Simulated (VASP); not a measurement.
# NiO (F-43m) in VASP: reference runs

Reference runs on NiO: the cell as given and a disturbed copy.

Everything below comes from runs of VASP 6.6.1. Logs are shortened: lines on timing, memory, paths and dates and some standing lists are left out, and cuts for length are marked.

**1. The structure**

The structure is cubic, space group F-43m (No. 216). The conventional cell has a = 4.124 Å, b = 4.124 Å, c = 4.124 Å, α = 90.00°, β = 90.00°, γ = 90.00°. Ni (site symmetry -43m) has 4 O at 1.79 Å as nearest neighbours. O (site symmetry -43m) is surrounded by 4 Ni at 1.79 Å.

The cell was built by a generator and needn't be a form met in nature.

**2. Single point, PBE, collinear spin, ferromagnetic start**

Contents of INCAR:

```
  PREC = Accurate
  ENCUT = 520
  EDIFF = 1E-7
  ISMEAR = -1
  SIGMA = 0.05
  LREAL = False
  LASPH = True
  NELM = 100
  ALGO = Normal
  ISIF = 2
  LWAVE = False
  LCHARG = False
  ISPIN = 2
  MAGMOM = 1 0
  LORBIT = 11
  LMAXMIX = 4
  GGA = PE
  NBANDS = 19
```

Contents of KPOINTS:

```
regular mesh
0
Gamma
  11 11 11
```

Contents of POSCAR:

```
NiO
1.0
    0.0000000000      2.0621708800      2.0621708800
    2.0621708800      0.0000000000      2.0621708800
    2.0621708800      2.0621708800      0.0000000000
Ni O
1 1
Direct
    0.0000000000      0.0000000000      0.0000000000
    0.7500000000      0.7500000000      0.7500000000
```

Potentials or basis: VASP PAW PBE potentials, release 64 (Ni, O).

Started as:

```console
$ cat potpaw_PBE.64/Ni/POTCAR potpaw_PBE.64/O/POTCAR > POTCAR
$ mpirun -np 1 vasp_std > vasp.out
```

OUTCAR:

```text
PREC = Accurate
   ENCUT = 520
   EDIFF = 1E-7
   ISMEAR = -1
   LREAL = False
   LASPH = True
   NELM = 100
   ISIF = 2
   ISPIN = 2
   LORBIT = 11
   GGA = PE

 ion  position               nearest neighbor table
   1  0.000  0.000  0.000-   2 1.79   2 1.79   2 1.79   2 1.79
   2  0.750  0.750  0.750-   1 1.79   1 1.79   1 1.79   1 1.79

  LATTYP: Found a face centered cubic cell.
 ALAT       =     4.1243417600

  Lattice vectors:

 A1 = (   0.0000000000,   2.0621708800,   2.0621708800)
 A2 = (   2.0621708800,   0.0000000000,   2.0621708800)
 A3 = (   2.0621708800,   2.0621708800,   0.0000000000)

Analysis of symmetry for initial positions (statically):
=====================================================================
 Subroutine PRICEL returns:
 Original cell was already a primitive cell.

 Routine SETGRP: Setting up the symmetry group for a
 face centered cubic supercell.

 Subroutine GETGRP returns: Found 24 space group operations
 (whereof 24 operations were pure point group operations)
 out of a pool of 48 trial point group operations.

The static configuration has the point symmetry T_d .

Analysis of symmetry for dynamics (positions and initial velocities):
=====================================================================
 Subroutine PRICEL returns:
 Original cell was already a primitive cell.

 Routine SETGRP: Setting up the symmetry group for a
 face centered cubic supercell.

 Subroutine GETGRP returns: Found 24 space group operations
 (whereof 24 operations were pure point group operations)
 out of a pool of 48 trial point group operations.

The dynamic configuration has the point symmetry T_d .

Analysis of structural, dynamic, and magnetic symmetry:
=====================================================================
 Subroutine PRICEL returns:
 Original cell was already a primitive cell.

 Routine SETGRP: Setting up the symmetry group for a
 face centered cubic supercell.

 Subroutine GETGRP returns: Found 24 space group operations
 (whereof 24 operations were pure point group operations)
 out of a pool of 48 trial point group operations.

The overall configuration has the point symmetry T_d .

 Subroutine INISYM returns: Found 24 space group operations
 (whereof 24 operations are pure point group operations),
 and found     1 'primitive' translations

----------------------------------------------------------------------------------------

                                     Primitive cell

  volume of cell :      17.5390

  direct lattice vectors                    reciprocal lattice vectors
     0.000000000  2.062170880  2.062170880    -0.242462933  0.242462933  0.242462933
     2.062170880  0.000000000  2.062170880     0.242462933 -0.242462933  0.242462933
     2.062170880  2.062170880  0.000000000     0.242462933  0.242462933 -0.242462933

  length of vectors
     2.916350026  2.916350026  2.916350026     0.419958119  0.419958119  0.419958119

  position of ions in fractional coordinates (direct lattice)
     0.000000000  0.000000000  0.000000000
     0.750000000  0.750000000  0.750000000

  ion indices of the primitive-cell ions
   primitive index   ion index
                 1           1
                 2           2

----------------------------------------------------------------------------------------

 KPOINTS: regular mesh

Automatic generation of k-mesh.
 Grid dimensions read from file:
 generate k-points for:   11   11   11

 Generating k-lattice:

  Cartesian coordinates                     Fractional coordinates (reciprocal lattice)
    -0.022042085  0.022042085  0.022042085     0.090909091  0.000000000  0.000000000
     0.022042085 -0.022042085  0.022042085     0.000000000  0.090909091  0.000000000
     0.022042085  0.022042085 -0.022042085     0.000000000  0.000000000  0.090909091

  Length of vectors
     0.038178011  0.038178011  0.038178011

  Shift w.r.t. Gamma in fractional coordinates (k-lattice)
     0.000000000  0.000000000  0.000000000

 Subroutine IBZKPT returns following result:
 ===========================================

 Found     56 irreducible k-points:

 Following reciprocal coordinates:
            Coordinates               Weight
  0.000000  0.000000  0.000000      1.000000
  0.090909  0.000000  0.000000      8.000000
  0.181818  0.000000  0.000000      8.000000
  0.272727  0.000000  0.000000      8.000000
  0.363636  0.000000  0.000000      8.000000
  0.454545  0.000000  0.000000      8.000000
[... 16 lines left out ...]
 -0.272727  0.181818  0.000000     24.000000
 -0.181818  0.181818  0.000000     12.000000
 [... further k-points ...]
   k-points           NKPTS =     56   k-points in BZ     NKDIM =     56   number of bands    NBANDS=     19
   number of dos      NEDOS =    301   number of ions     NIONS =      2
   total plane-waves  NPLWV =  13824
   dimension x,y,z NGX =    24 NGY =   24 NGZ =   24
   dimension x,y,z NGXF=    48 NGYF=   48 NGZF=   48
   ions per type =               1   1
   NGX,Y,Z   is equivalent  to a cutoff of  13.68, 13.68, 13.68 a.u.
   NGXF,Y,Z  is equivalent  to a cutoff of  27.36, 27.36, 27.36 a.u.
 SYSTEM =  unknown system
   PREC   = accura    normal or accurate (medium, high low for compatibility)
   ISTART =      0    job   : 0-new  1-cont  2-samecut
   ICHARG =      2    charge: 1-file 2-atom 10-const
   ISPIN  =      2    spin polarized calculation?
   LNONCOLLINEAR =      F non collinear calculations
   LSORBIT =      F    spin-orbit coupling
   LASPH  =      T    aspherical Exc in radial PAW
   ENCUT  =  520.0 eV  38.22 Ry    6.18 a.u.   5.42  5.42  5.42*2*pi/ulx,y,z
   NELM   =    100;   NELMIN=  2; NELMDL= -5     # of ELM steps
   EDIFF  = 0.1E-06   stopping-criterion for ELM
   LREAL  =      F    real-space projection
   EDIFFG = 0.1E-05   stopping-criterion for IOM
   NSW    =      0    number of steps for IOM
   IBRION =     -1    ionic relax: 0-MD 1-quasi-New 2-CG
   NFREE  =      0    steps in history (QN), initial steepest desc. (CG)
   ISIF   =      2    stress and relaxation
   ISYM   =      2    0-nonsym 1-usesym 2-fastsym
   POTIM  = 0.5000    time-step for ionic-motion
   TEBEG  =    0.0;   TEEND  =   0.0 temperature during run
   PSTRESS=    0.0 pullay stress
   NELECT =      16.0000    total number of electrons
   NUPDOWN=      -1.0000    fix difference up-down
   EMIN   =  10.00;   EMAX   =-10.00  energy-range for DOS
   EFERMI =   0.00;   METHOD = LEGACY
   ISMEAR =    -1;   SIGMA  =   0.05  broadening in eV -4-tet -1-fermi 0-gaus
   EFERMI_NEDOS =   21; number of points for ismear=-14 and -15
   IALGO  =     38    algorithm
   IMIX   =      4    mixing-type and parameters
     AMIX     =   0.40;   BMIX     =  1.00
     AMIX_MAG =   1.60;   BMIX_MAG =  1.00
  volume/ion in A,a.u.               =       8.77        59.18
  Fermi-wavevector in a.u.,A,eV,Ry     =   1.587743  3.000399 34.299301  2.520927
  Thomas-Fermi vector in A             =   2.686853
   LORBIT       =     11    0 simple, 1 ext, 2 COOP (PROOUT), +10 PAW based schemes
   GGA     = PE    functional components
   LHFCALC =     F    Hartree Fock is set to
   AEXX    =    0.0000 exact exchange contribution
   IVDW    =     0    specifies the selected vdW correction
   LEPSILON=     F    determine dielectric tensor
   LRPA    =     F    only Hartree local field effects (RPA)
 spin polarized calculation
  energy-cutoff  :      520.00
  volume of cell :       17.54
 maximum number of plane-waves:       495
 NGX is ok and might be reduce to    24
   NGX = 11   NGY = 11   NGZ = 11

 number of electron      15.9999989 magnetization       1.0108687

 Free energy of the ion-electron system (eV)
  ---------------------------------------------------
  ext. energy  EPLUGINS =         0.00000000
  ---------------------------------------------------
  free energy    TOTEN  =       -10.84202152 eV

  energy without entropy =      -10.82556974  energy(sigma->0) =      -10.83379563

 E-fermi :   9.0516     XC(G=0): -12.6756

 val. band max:        9.0465891257   @ k =  -0.1818   0.1818   0.0000
 cond. band min:       9.0641241911   @ k =   0.3636   0.1818   0.0000
 fundamental gap:      0.0175350655
 Fermi energy:         9.0515538277

 spin component 1

 k-point     1 :       0.0000    0.0000    0.0000
  band No.  band energies     occupation
      1     -13.1676      1.00000
      2       1.3428      1.00000
      3       1.3428      1.00000
      4       1.3429      1.00000
      5       6.3619      1.00000
      6       6.3619      1.00000
[... 11 lines left out ...]
     18      34.9016      0.00000
     19      34.9016      0.00000
[... 485 lines left out ...]
 k-point    24 :      -0.1818    0.1818    0.0000
  band No.  band energies     occupation
      1     -12.4807      1.00000
      2       0.4759      1.00000
      3       1.5099      1.00000
      4       1.6799      1.00000
      5       6.0950      1.00000
      6       6.4990      1.00000
[... 11 lines left out ...]
     18      41.0154      0.00000
     19      41.0160      0.00000

 [... further k-points ...]

 spin component 2

 k-point     1 :       0.0000    0.0000    0.0000
  band No.  band energies     occupation
      1     -12.8666      1.00000
      2       1.8467      1.00000
      3       1.8467      1.00000
      4       1.8467      1.00000
      5       6.9909      1.00000
      6       6.9909      1.00000
[... 11 lines left out ...]
     18      35.0795      0.00000
     19      35.0795      0.00000
[... 485 lines left out ...]
 k-point    24 :      -0.1818    0.1818    0.0000
  band No.  band energies     occupation
      1     -12.1590      1.00000
      2       0.8278      1.00000
      3       1.9580      1.00000
      4       2.1606      1.00000
      5       6.7539      1.00000
      6       7.1566      1.00000
[... 11 lines left out ...]
     18      41.1916      0.00000
     19      41.2182      0.00000

 [... further k-points ...]

------------------------ aborting loop because EDIFF is reached ----------------------------------------

  FORCE on cell =-STRESS in cart. coord.  units (eV):
  Direction    XX          YY          ZZ          XY          YZ          ZX
  --------------------------------------------------------------------------------------
  -------------------------------------------------------------------------------------
  Total        6.6292269      6.6292269      6.6292269      0.0000000     -0.0000000      0.0000000
  in kB      605.5772078    605.5772078    605.5772078      0.0000000     -0.0000000      0.0000000
  external PRESSURE =     605.5772078 kB  Pullay stress =       0.0000000 kB

 VOLUME and BASIS-vectors are now :
 -----------------------------------------------------------------------------
  energy-cutoff  :      520.00
  volume of cell :       17.54
      direct lattice vectors                 reciprocal lattice vectors
     0.000000000  2.062170880  2.062170880    -0.242462933  0.242462933  0.242462933
     2.062170880  0.000000000  2.062170880     0.242462933 -0.242462933  0.242462933
     2.062170880  2.062170880  0.000000000     0.242462933  0.242462933 -0.242462933

 POSITION                                       TOTAL-FORCE (eV/Angst)
 -----------------------------------------------------------------------------------
      0.00000      0.00000      0.00000         0.000000      0.000000     -0.000000
      3.09326      3.09326      3.09326        -0.000000     -0.000000      0.000000
 -----------------------------------------------------------------------------------
    total drift:                                0.000000      0.000000      0.000000

  FREE ENERGIE OF THE ION-ELECTRON SYSTEM (eV)
  ---------------------------------------------------
  free  energy   TOTEN  =       -10.8420215171 eV

  energy  without entropy=      -10.8255697421  energy(sigma->0) =      -10.83379563

 total charge

# of ion       s       p       d       tot
------------------------------------------
    1        0.491   0.773   8.489   9.753
    2        1.567   3.532   0.000   5.099
--------------------------------------------------
tot          2.058   4.305   8.489  14.852

 magnetization (x)

# of ion       s       p       d       tot
------------------------------------------
    1        0.001   0.038   0.764   0.802
    2        0.009   0.175   0.000   0.184
--------------------------------------------------
tot          0.010   0.213   0.764   0.987
```

Run time: 78 s. Hardware: 1 thread of Intel Xeon Platinum 8375C at 2.90GHz (Ice Lake), shared host; peak memory 0.16 GiB.

What came out:

```yaml
Free_energy: -10.8420 eV
Pressure: 60.6 GPa
Band_gap_on_the_k_mesh: none (metal or under the smearing width)
Net_moment: 1.01 μB per cell
Site_moments: Ni +0.80; O +0.18 μB
Valence_electrons_inside_the_program's_atomic_spheres: Ni 9.75; O 5.10
```

Levels at points of the mesh, in eV from the Fermi level:
Spin up:
```tsv
k point	band 6	band 7	band 8	band 9	band 10	band 11	band 12	band 13
(0.00, 0.00, 0.00)	-2.69	0.85	1.02	1.02	1.02	16.11	16.11	16.11
```
Spin down:
| k point | band 3 | band 4 | band 5 | band 6 | band 7 | band 8 | band 9 | band 10 | band 11 | band 12 |
| --- | --- | --- | --- | --- | --- | --- | --- | --- | --- | --- |
| (0.00, 0.00, 0.00) | -7.20 | -7.20 | -2.06 | -2.06 | 1.02 | 1.87 | 1.87 | 1.87 | 16.24 | 16.24 |

Caveat: the pressure on the cell as given is tens of GPa; a cell with one magnetic atom can't hold antiferromagnetic order, which such compounds often take; semilocal functionals often make such compounds metallic where correlation or magnetic order opens a gap, which also shifts bond lengths. With open d or f shells a metallic result of PBE can be an artefact of self-interaction; +U or a hybrid may open a gap.

**3. Single point, PBE, collinear spin, ferromagnetic start (atoms moved at random, drawn with an rms of 0.05 Å)**

Contents of INCAR:

```
SYSTEM = NiO
PREC = Accurate ; ENCUT = 520
EDIFF = 1E-7 ; ISMEAR = -1
SIGMA = 0.05 ; LREAL = .FALSE.
LASPH = .TRUE. ; NELM = 100
ALGO = Normal ; ISIF = 2
LWAVE = .FALSE. ; LCHARG = .FALSE.
ISPIN = 2 ; MAGMOM = 1 0
LORBIT = 11 ; LMAXMIX = 4
GGA = PE ; NBANDS = 19
```

Contents of KPOINTS:

```
regular mesh
0
G
  11 11 11
  0 0 0
```

Contents of POSCAR:

```
NiO
1.0
    0.0000000000      2.0621708800      2.0621708800
    2.0621708800      0.0000000000      2.0621708800
    2.0621708800      2.0621708800      0.0000000000
Ni O
1 1
Direct
    0.0013620000      0.0062230000     -0.0201010000
    0.7403090000      0.7699860000      0.7353480000
```

Potentials or basis: VASP PAW PBE potentials, release 64 (Ni, O).

Started as:

```console
$ cat potpaw_PBE.64/Ni/POTCAR potpaw_PBE.64/O/POTCAR > POTCAR
$ mpirun -np 1 vasp_std > vasp.out
```

Run time: 12 min. Hardware: 1 thread of Intel Xeon Platinum 8375C at 2.90GHz (Ice Lake), shared host; peak memory 0.43 GiB.

The run converged. Its results:

| Item | Value |
| --- | --- |
| Free energy | -10.8280 eV |
| Pressure | 60.8 GPa |
| Largest force | 0.670 eV/Å |
| Band gap on the k mesh | none (metal or under the smearing width) |
| Net moment | 0.99 μB per cell |
| Site moments | Ni +0.79; O +0.18 μB |
| Valence electrons inside the program's atomic spheres | Ni 9.76; O 5.10 |

Forces in eV/Å, atoms in the order of the input:
```
Ni   0.647 -0.168  0.050
O   -0.647  0.168 -0.050
```

Stress tensor (GPa, compression positive):
```
60.65  0.80 -2.06
 0.80 60.92  7.45
-2.06  7.45 60.94
```

Levels at points of the mesh, in eV from the Fermi level:
Spin up:
| k point | band 7 | band 8 | band 9 | band 10 | band 11 | band 12 |
| --- | --- | --- | --- | --- | --- | --- |
| (0.00, 0.00, 0.00) | 0.70 | 0.92 | 1.12 | 1.17 | 16.10 | 16.11 |
Spin down:
```
           k point  band 6  band 7  band 8  band 9  band 10  band 11
(0.00, 0.00, 0.00)   -2.06    0.97    1.75    1.91     1.97    16.24
```

Caveat: the cell as given lies far from equilibrium; a cell with one magnetic atom can't hold antiferromagnetic order, which such compounds often take; semilocal functionals often make such compounds metallic where correlation or magnetic order opens a gap, which also shifts bond lengths.

**4. Single point, PBE, collinear spin, ferromagnetic start**

Contents of INCAR:

```
  PREC = Accurate
  ENCUT = 520
  EDIFF = 1E-7
  ISMEAR = -1
  SIGMA = 0.05
  LREAL = F
  LASPH = T
  NELM = 100
  ALGO = Normal
  ISIF = 2
  LWAVE = F
  LCHARG = T
  ISPIN = 2
  MAGMOM = 1 0
  LORBIT = 11
  LMAXMIX = 4
  GGA = PE
  LELF = T
  LVHAR = T
  NBANDS = 19
```

Contents of KPOINTS:

```
regular mesh
0
Gamma
  11 11 11
```

Contents of POSCAR:

```
NiO
1.0
    0.0000000000      2.0621708800      2.0621708800
    2.0621708800      0.0000000000      2.0621708800
    2.0621708800      2.0621708800      0.0000000000
Ni O
1 1
Direct
    0.0000000000      0.0000000000      0.0000000000
    0.7500000000      0.7500000000      0.7500000000
```

Started as:

```console
$ cat potpaw_PBE.64/Ni/POTCAR potpaw_PBE.64/O/POTCAR > POTCAR
$ mpirun -np 1 vasp_std > vasp.out
```

Run time: 64 s. Hardware: 1 thread of AMD EPYC 7R43 (Zen 3), shared host; peak memory 0.13 GiB.

Results (log left out):

```
Free energy                                           : -10.8420 eV
Pressure                                              : 60.6 GPa
Band gap on the k mesh                                : none (metal or under the smearing width)
Net moment                                            : 1.01 μB per cell
Site moments                                          : Ni +0.80; O +0.18 μB
Valence electrons inside the program's atomic spheres : Ni 9.75; O 5.10
```

Levels at points of the mesh, in eV from the Fermi level:
Spin up:
| k point | band 5 | band 6 | band 7 | band 8 | band 9 | band 10 | band 11 | band 12 | band 13 | band 14 |
| --- | --- | --- | --- | --- | --- | --- | --- | --- | --- | --- |
| (0.00, 0.00, 0.00) | -2.69 | -2.69 | 0.85 | 1.02 | 1.02 | 1.02 | 16.11 | 16.11 | 16.11 | 22.90 |
Spin down:
```csv
k point,band 4,band 5,band 6,band 7,band 8,band 9,band 10,band 11
"(0.00, 0.00, 0.00)",-7.20,-2.06,-2.06,1.02,1.87,1.87,1.87,16.24
```

Caveat: the pressure on the cell as given is tens of GPa; a cell with one magnetic atom can't hold antiferromagnetic order, which such compounds often take; semilocal functionals often make such compounds metallic where correlation or magnetic order opens a gap, which also shifts bond lengths.
